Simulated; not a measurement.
The calculation used DFT PBE, scalar-relativistic, plane waves, PAW. Cutoff 420 eV, Γ-centred meshes of about 0.25 Å⁻¹ or finer for metals and 0.3 Å⁻¹ for insulators (2π included), Gaussian smearing. No spin polarisation.

Temperature and zero-point effects are left out.

Two relaxed structures of Sc2GaAs3:

A.

```xyz
6
Lattice="3.8017 0.0000 0.0000 0.0000 1.9395 7.6339 0.0000 -1.9395 7.6339" Properties=species:S:1:pos:R:3 pbc="T T T"
Sc    0.0000    0.0000    1.5051
Sc    1.9008    0.0000   13.6527
Ga    0.0000    0.0000   11.4440
As    1.9008    0.0000    3.7756
As    0.0000    0.0000    6.6510
As    1.9008    0.0000    8.7715
```

B.

```xyz
6
Lattice="3.8389 0.0000 0.0000 -1.9194 3.3245 0.0000 0.0000 0.0000 9.6126" Properties=species:S:1:pos:R:3 pbc="T T T"
Sc    1.9194    1.1082    6.3971
Sc    0.0000    2.2164    3.2155
Ga    0.0000    0.0000    0.0000
As    0.0000    0.0000    4.8063
As    1.9194    1.1082    1.5392
As    0.0000    2.2164    8.0735
```

Task: Which is lower in energy, and by how much?

Result: B is lower, by 50 meV/atom. A has space group Amm2 (No. 38), 18.8 Å³/atom and no gap on its mesh; B has Sc and Ga ordered on rock salt sites, space group P-3m1 (No. 164), 20.4 Å³/atom and no gap. Counting As atoms around Ga and Sc (those within 1.25 times the shortest such distance or 1.15 times the sum of covalent radii, 1.27 where that leaves under three; a plus sign parts nearer from farther groups; a slash parts the counts of unlike sites), A has Sc 6+2/8, Ga 4+2 and B has Sc 6, Ga 6. The lower one is the more open, so pressure narrows the difference. In A, around Sc on its first site lie 4 As at 2.74 Å, 2 As at 2.96 Å, 2 Ga at 3.01 Å and 2 As at 3.15 Å; around Ga lie 4 As at 2.72 Å, 4 Sc at 2.91–3.01 Å and 4 As at 3.28–3.44 Å; As on its first site has 4 Ga at 2.72 Å and 4 Sc at 2.96–2.97 Å; 3 more sites not described. In B, Sc is surrounded by 6 As at 2.73–2.78 Å; around Ga lie 6 As at 2.70 Å; around As on a site of symmetry -3m lie 6 Sc at 2.73 Å; 1 more site not described. Both come from trial cells of a structure search, whose lowest cell (I4/mmm, 20.8 Å³/atom) lies 43 meV/atom below the lower of the two.

Trial moments fell under 0.15 μB along the way in Amm2 and P-3m1; another start might hold them. Cells relaxed within their symmetry can be saddle points. Some candidate types were left out of the draw beforehand, so a known form may be missing.

Wall time of the runs with 6 atoms in the input, where recorded: PBE single point (2 runs), 23 to 45 s each; PBE cell relaxation (3 runs), 2.9 to 6.7 min each. They ran on one thread of Intel Xeon Platinum 8375C (Ice Lake). Launch command: `dft run input.yaml --threads 1 --pin off --max-ram 2560MiB --backend cpu --events-out ev --progress --plain --runs-dir out`. The times give a sense of scale, and aren't a controlled comparison. The hosts were shared with other jobs. The program was a development build.
